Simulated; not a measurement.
Input and command of a plane-wave DFT calculation:

```yaml
crystal:
  lattice:
    - [3.9897855867, 0.0, 0.0]
    - [0.0, 3.9897855867, 0.0]
    - [0.0, 0.0, 7.9795711734]
  atoms:
    - { symbol: Zr, position: [0.0, 0.0, 0.0] }
    - { symbol: Zr, position: [0.0, 0.0, 0.5] }
    - { symbol: Si, position: [1.0, 0.5, 0.25] }
    - { symbol: Si, position: [1.0, 0.5, 0.75] }
    - { symbol: Si, position: [0.5, 0.0, 0.25] }
    - { symbol: Si, position: [0.5, 0.0, 0.75] }
    - { symbol: Si, position: [0.5, 0.5, 0.5] }
    - { symbol: Si, position: [0.5, 0.5, 1.0] }
basis:
  ecutwfc: 420
kpoints:
  mp_grid: { grid: [6, 6, 4] }
hamiltonian:
  xc: pbe
scf:
  occupations: { method: gaussian, width: 0.1 }
output:
  forces: true
  stress: true
  eigenvalues: true
```

```bash
dft run input.yaml --threads 1 --pin off --max-ram 2560MiB --backend cpu --events-out ev --progress --plain --runs-dir out
```

Processor: Intel(R) Xeon(R) 6975P-C (Granite Rapids), 1 thread, on a host shared with other jobs.

Estimate time, memory and problem size.

About 4 s on 1 thread of Intel(R) Xeon(R) 6975P-C (Granite Rapids) (shared host), peak memory 0.43 GiB. It solves 32 bands at 30 k points (the mesh reduced by the symmetry that the task leaves, which can be less than the crystal's) with about 2475 plane waves, in 6 SCF iterations.
